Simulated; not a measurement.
Here is an unrelaxed guess for Sc3GaN4.

```
CELL_PARAMETERS angstrom
-2.43181 2.43181 4.86362
2.43181 -2.43181 4.86362
2.43181 2.43181 -4.86362
ATOMIC_POSITIONS crystal
Sc 0.75000 0.25000 0.50000
Sc 0.25000 0.75000 0.50000
Sc 0.00000 0.00000 0.00000
Ga 0.50000 0.50000 0.00000
N 0.50000 0.00000 0.50000
N 0.00000 0.50000 0.50000
N 0.25000 0.25000 0.00000
N 0.75000 0.75000 0.00000
```

Theory: DFT PBE, scalar-relativistic, plane waves, PAW. Cutoff 420 eV; k points 6×6×6 on the computed 8-atom cell (Γ-centred); Gaussian smearing, width 0.10 eV; no spin polarisation.

The zero of energy is the elements' standard structures at the same level (N₂ as a molecule); no fitted shifts are applied.

Question: What does a single point on this coarse mesh give?

Answer: The pressure is -28.6 GPa (the mean over three directions, positive in compression), the largest force is 0.27 eV/Å, and the energy is −1.00 eV/atom against the elements. The shortest distance is 2.43 Å.

Question: Is it a good guess?

Answer: A rough one: relaxing gains about 0.36 eV/atom in 11 ionic steps and ends at −1.365 eV/atom on the finer mesh. The symmetry stays I4/mmm (No. 139). The volume per atom shrinks by 22.5 %, from 14.4 to 11.1 Å³. The shortest distance goes from 2.43 Å (Ga–N and Sc–N) to 2.21 Å (Ga–N). Conventional cell: a = 4.480 Å, c = 8.883 Å. Sc on a site of symmetry -4m2 has 6 N at 2.22–2.24 Å, 4 Ga at 3.15 Å and 8 Sc at 3.15–3.17 Å; around Ga lie 6 N at 2.21–2.24 Å and 12 Sc at 3.15–3.17 Å; N on a site of symmetry mmm has 4 Sc at 2.22–2.24 Å and 2 Ga at 2.24 Å; 2 more sites not described.

The last run used a 12×12×12 mesh for its 8-atom cell and Gaussian smearing of 0.02 eV. The relaxation can't lower the symmetry of the start, and the grade says only how near the guess is to its own end. Symmetry constrained the relaxation, so the result can be a saddle point. Another cell of Sc3GaN4 relaxed alike, in P4/mmm, lies 13 meV/atom lower, so this cell isn't the stable form at this level.

Wall time of the runs with 8 atoms in the input, where recorded: PBE single point, 6.2 s; PBE cell relaxation (3 runs), 30 to 57 s each. They ran on one thread of Intel Xeon Platinum 8488C (Sapphire Rapids). Launch command: `dft run input.yaml --threads 1 --pin off --max-ram 2560MiB --backend cpu --events-out ev --progress --plain --runs-dir out`. This isn't a like-for-like benchmark. The hosts were shared, so the times are rough. The program was a development build.
